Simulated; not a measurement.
# Y2Lu4O9: the band gap up the ladder of functionals

One table from this session's results is given with a row withheld; the runs are named, their logs left out.

Code: an electronic-structure code. PAW datasets, plane waves. (Calculated; spin-unpolarised; the phase may be known or hypothetical.)

## The cell

The cell was relaxed beforehand with r2SCAN.

Space group C2/m (No. 12), monoclinic; conventional cell a = 13.891 Å, b = 3.414 Å, c = 8.471 Å, β = 100.7°, 13.16 Å³ an atom. Near Y stand 7 O at 2.22–2.50 Å; near Lu stand 6 O at 2.15–2.40 Å; near Lu stand 7 O at 2.20–2.69 Å; near O stand 3 Lu at 2.19–2.36 Å and 2 Y at 2.45 Å; near O stand 4 Lu at 2.15–2.21 Å.

Structure file:

```cif
data_structure
_symmetry_space_group_name_H-M 'P 1'
_symmetry_Int_Tables_number 1
_cell_length_a 7.1522
_cell_length_b 7.1522
_cell_length_c 8.4709
_cell_angle_alpha 100.368
_cell_angle_beta 100.368
_cell_angle_gamma 27.616
_cell_volume 197.38
loop_
_atom_site_label
_atom_site_type_symbol
_atom_site_fract_x
_atom_site_fract_y
_atom_site_fract_z
_atom_site_occupancy
Y1 Y 0.63518 0.63518 0.48611 1
Y2 Y 0.36482 0.36482 0.51389 1
Lu1 Lu 0.03170 0.03170 0.81706 1
Lu2 Lu 0.69139 0.69139 0.13536 1
Lu3 Lu 0.30861 0.30861 0.86464 1
Lu4 Lu 0.96830 0.96830 0.18294 1
O1 O 0.12656 0.12656 0.27678 1
O2 O 0.82550 0.82550 0.03241 1
O3 O 0.79008 0.79008 0.37470 1
O4 O 0.46950 0.46950 0.33915 1
O5 O 0.53050 0.53050 0.66085 1
O6 O 0.50000 0.50000 0.00000 1
O7 O 0.17450 0.17450 0.96759 1
O8 O 0.20992 0.20992 0.62530 1
O9 O 0.87344 0.87344 0.72322 1
```

Set-up of the first run:

File input.yaml:

```yaml
crystal:
  lattice:
    - [6.9454373139, -1.7069785247, -0.023681744]
    - [6.9454373139, 1.7069785247, -0.023681744]
    - [-1.5414245824, 0.0, 8.3294415928]
  atoms:
    - { symbol: "Y", position: [0.6351788042, 0.6351788042, 0.486109661] }
    - { symbol: "Y", position: [0.3648211958, 0.3648211958, 0.513890339] }
    - { symbol: Lu, position: [0.031696174, 0.031696174, 0.81706335] }
    - { symbol: Lu, position: [0.6913942386, 0.6913942386, 0.1353576358] }
    - { symbol: Lu, position: [0.3086057614, 0.3086057614, 0.8646423642] }
    - { symbol: Lu, position: [0.968303826, 0.968303826, 0.18293665] }
    - { symbol: O, position: [0.1265588714, 0.1265588714, 0.276784331] }
    - { symbol: O, position: [0.8255011908, 0.8255011908, 0.0324110238] }
    - { symbol: O, position: [0.7900800082, 0.7900800082, 0.3746955424] }
    - { symbol: O, position: [0.4694963663, 0.4694963663, 0.3391464911] }
    - { symbol: O, position: [0.5305036337, 0.5305036337, 0.6608535089] }
    - { symbol: O, position: [0.5, 0.5, 0.0] }
    - { symbol: O, position: [0.1744988092, 0.1744988092, 0.9675889762] }
    - { symbol: O, position: [0.2099199918, 0.2099199918, 0.6253044576] }
    - { symbol: O, position: [0.8734411286, 0.8734411286, 0.723215669] }
kpoints:
  mp_grid: { grid: [8, 8, 4] }
  band_path:
    path:
      - [[0.0, 0.0, 0.0], [-0.265637564714, 0.265637564714, 1.387728979253e-17]]
      - [[-0.734362435286, -0.265637564714, -6.644140569258e-18], [-0.5, -0.5, -2.504153254975e-17], [0.0, 0.0, 0.0], [-0.5, -0.5, 0.5], [-0.7391146310856, -0.2608853689144, 0.5]]
      - [[-0.2608853689144, 0.2608853689144, 0.5], [1.240888702431e-19, -1.129961554217e-20, 0.5], [0.0, 0.0, 0.0]]
      - [[-0.5, -1.029793071082e-17, 0.5], [0.0, 0.0, 0.0], [-0.5, 2.775328862561e-18, 5.512803830548e-18]]
    npoints: 10
hamiltonian:
  xc: pbe
scf:
  occupations: { method: fermi_dirac, width: 0.02 }
  n_extra_bands: 7
output:
  forces: true
  stress: true
  eigenvalues: true
  write_density: true
  write_potential: true
  elf: true
  volumetric_format: npy
```

Steps of the session up to this table: Band structure with PBE; r2SCAN at the same geometry; HSE06; Single point with PBE+SOC; Single point with PBE0.

One of the session's tables, all rows but one given; the rest of the session is left out.

| level | gap (eV) |
| --- | --- |
| PBE | 3.85 |
| r2SCAN | 4.34 |
| HSE06 | 5.52 |
| PBE+SOC | 3.78 |
| PBE0 | ? |

Estimate the missing values for PBE0.

As computed: gap (eV): 6.27. In the column «gap (eV)» it is the highest.

Meshes: PBE 8×8×4, r2SCAN 8×8×4, HSE06 4×4×2, PBE+SOC 8×8×4, PBE0 4×4×2

PBE reaches 70 % of the HSE06 value, and r2SCAN 79 %. PBE0 lies 0.75 eV above HSE06, which differs from it by screening the long-range exchange.

To keep in mind: Warnings in the runs' records: stress scf threshold loose, stress exchange threshold loose.

Time and hardware: 5 timed runs behind this (inputs of 15 atoms) needed 23 s to 2.9 min of wall time each (median 2 min), on one NVIDIA H100 GPU, with 2 threads of AMD EPYC 7R13 (Zen 3). Of these: r2SCAN single point, 23 s; PBE band structure, 80 s; PBE0 single point, 2.3 min; HSE06 single point, 2.9 min. Each time covers all that its run computed. The hosts were shared with other jobs. The program was a development build.
